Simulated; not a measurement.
All numbers below come from DFT PBE, scalar-relativistic, plane waves, PAW. Settings of the last relaxation (3-atom cell): 420 eV, 10×10×8 k points, Gaussian smearing of 0.10 eV, no spin polarisation.

Formation energies are uncorrected and refer to the elements' standard structures at the same level. The references include crystalline Hg.

**Question.** Propose a candidate for a tetragonal metal with formula KHg2, with a formation energy near −0.21 eV/atom and about 40 Å³ per atom, in a cell of 3 atoms. Its symmetry should be P4/mmm (No. 123).

**Answer.** KHg2, space group P4/mmm (No. 123). K has 8 Hg at 3.63 Å; Hg has 4 Hg at 3.25 Å and 4 K at 3.63 Å.

```yaml
crystal:
  lattice:
    - [4.59229, 0.00000, 0.00000]
    - [0.00000, 4.59229, 0.00000]
    - [0.00000, 0.00000, 5.62871]
  atoms:
    - { symbol: K, position: [0.00000, 0.00000, 0.00000] }
    - { symbol: Hg, position: [0.00000, 0.50000, 0.50000] }
    - { symbol: Hg, position: [0.50000, 0.00000, 0.50000] }
```

* Volume per atom: 39.57 Å³
* Density: 6.16 g/cm³
* Energy over the elements: −0.21 eV/atom
* Gap on the 10×10×8 mesh of the 3-atom cell: 0 eV (a metal)

The cell was found from a structure generator's guess, not taken from experiment. Other answers may fit too; this one was computed.

These runs have no spin–orbit coupling, which can matter for Hg. A later test with randomly moved atoms came back to the same energy, though modes that don't fit the test's cell weren't probed.

Wall times with 3 atoms in the input, where recorded: PBE single point, 2.8 s; PBE cell relaxation, 32 s. They ran on one thread of Arm Neoverse V2. Launch command: `dft run input.yaml --threads 1 --pin off --max-ram 3072MiB --backend cpu --events-out ev --progress --plain --runs-dir out`. Each time covers all that its run computed. The hosts were shared with other jobs. The program was a development build.
